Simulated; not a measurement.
4 guesses for ZrHCl4 and where they end

All numbers below come from DFT PBE, scalar-relativistic, plane waves, PAW. All cells share a 420 eV cutoff and Γ-centred k meshes spaced at most about 0.3 Å⁻¹ (about 0.25 or finer for metals, 2π included). Collinear spin in cells that started with moments and kept them past the coarse steps, no spin elsewhere.

Each guess was relaxed in cell and atoms at zero pressure, within the symmetry of its start. These are static total energies at zero pressure. Coordination counts Cl or H atoms around Zr (for each partner element, those within 1.25 times its shortest distance or 1.15 times the sum of covalent radii, where it is the nearest in units of that sum or under 1.3).

```tsv
guess	made from	start group	V start (Å³/atom)	end group	V end (Å³/atom)	coordination at the end	gap on mesh (eV)	largest moment (μB)	E over the lowest end (meV/atom)
1	CeGaNi4 type	P-6m2	22.7	?	?	?	?	?	?
2	DyAlCo4 type	Cmmm	24.1	Cmmm	23.2	Zr 2	0	0.4	929
3	Na4TeSe type	P4/mmm	27.8	P4/mmm	20.7	Zr 8	0	-	259
4	AlTlF4 type	P4/mmm	21.1	P4/mmm	38.1	Zr 6	1.26	1.0	0
```

Guess 1 as it starts:

```cif
data_structure
_symmetry_space_group_name_H-M 'P 1'
_symmetry_Int_Tables_number 1
_cell_length_a 5.9052
_cell_length_b 5.9052
_cell_length_c 4.5083
_cell_angle_alpha 90.000
_cell_angle_beta 90.000
_cell_angle_gamma 120.000
_cell_volume 136.15
loop_
_atom_site_label
_atom_site_type_symbol
_atom_site_fract_x
_atom_site_fract_y
_atom_site_fract_z
_atom_site_occupancy
Zr1 Zr 0.00000 0.00000 0.00000 1
H1 H 0.66667 0.33333 0.00000 1
Cl1 Cl 0.33333 0.66667 0.00000 1
Cl2 Cl 0.49732 0.50268 0.50000 1
Cl3 Cl 0.49732 0.99464 0.50000 1
Cl4 Cl 0.00536 0.50268 0.50000 1
```

Problem. Fill in the missing row: what does this guess relax into, and where does it rank?

Solution. It ends in space group P-6m2 (No. 187), with a = 4.961 Å, c = 6.766 Å, 24.0 Å³/atom and no gap, with moments up to 1.1 μB. It lies 1.45 eV/atom over the lowest end, above guess 2 and so the highest of the set. Counting Cl or H atoms around Zr, this end has Zr 3 and the lowest (guess 4) has Zr 6.

```cif
data_structure
_symmetry_space_group_name_H-M 'P 1'
_symmetry_Int_Tables_number 1
_cell_length_a 4.9614
_cell_length_b 4.9614
_cell_length_c 6.7661
_cell_angle_alpha 90.000
_cell_angle_beta 90.000
_cell_angle_gamma 120.000
_cell_volume 144.24
loop_
_atom_site_label
_atom_site_type_symbol
_atom_site_fract_x
_atom_site_fract_y
_atom_site_fract_z
_atom_site_occupancy
Zr1 Zr 0.00000 0.00000 0.00000 1
H1 H 0.66667 0.33333 0.00000 1
Cl1 Cl 0.33333 0.66667 0.00000 1
Cl2 Cl 0.50011 0.49989 0.50000 1
Cl3 Cl 0.50011 0.00021 0.50000 1
Cl4 Cl 0.99979 0.49989 0.50000 1
```

Energies over the elements count from the elements' standard structures at the same level (Cl₂, H₂ as molecules), with no fitted energy shifts.

Problem. Is the lowest end bound against the elements?

Solution. Yes: its formation energy is −1.064 eV/atom. It lies below the elements, which doesn't yet make it stable against other compounds or structures.

No dispersion correction is applied, so the spacing and binding between layers, chains or molecules are poorly described (P4/mmm at 38.1 Å³/atom, Cmmm, P-6m2), and this can change margins and order among such cells. Kohn–Sham gaps at this level usually fall short of measured ones. In P4/mmm at 20.7 Å³/atom an odd number of electrons in the primitive cell allows no gap without spin; a larger cell or a magnetic state could open one. H stands nearly free of neighbours here, and without spin polarisation the energy of such atoms comes out too high. With hydrogen, zero-point motion can shift formation energies by some tens of meV/atom. The magnetic state reached may not be the lowest. Cells relaxed within their symmetry can be saddle points. A lower structure may well exist outside this small set. Some types were kept out of the candidates beforehand, so the set may lack a known form.

Time and hardware: 4 of the runs behind this (PBE cell relaxation; inputs of 6 atoms) took 43 s to 5.8 min of wall time each, on one thread of Arm Neoverse V2. Launch command: `dft run input.yaml --threads 1 --pin off --max-ram 2560MiB --backend cpu --events-out ev --progress --plain --runs-dir out`. The hosts were shared, so the times are rough. The program was a development build.
